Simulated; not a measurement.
# Equation of state of iron, fcc

These are results of DFT, RPBE, plane waves (420 eV) with PAW, scalar-relativistic, not measurements. (PAW data from PBE, frozen cores regenerated.)

The cell is scaled uniformly from the relaxed one, with fractional coordinates and shape fixed. Energies are extrapolated to zero smearing, pressures are those at the given smearing. Magnetic state: spin not included. It is not the lowest magnetic state of this structure.

| V (Å³/atom) | E − E₀ (meV/atom) | P (GPa) |
| --- | --- | --- |
| 9.238 | 154.6 | 45.50 |
| 9.658 | 62.3 | 26.87 |
| 10.078 | 13.7 | 12.00 |
| 10.498 | 0.0 | 0.13 |
| 10.917 | 14.3 | -9.35 |
| 11.337 | 50.8 | -16.90 |
| 11.757 | 105.0 | -22.90 |

Q: Fit a third-order Birch-Murnaghan equation.

A: V₀ = 10.48 Å³/atom, B₀ = 267 GPa, B₀′ = 4.6.

Cost: 7 timed runs behind this (RPBE equation of state) needed 0.93 to 1.7 s of wall time each (median 0.97 s), on 2 threads of Arm Neoverse V1. The hosts were shared with other jobs. The program was a development build.
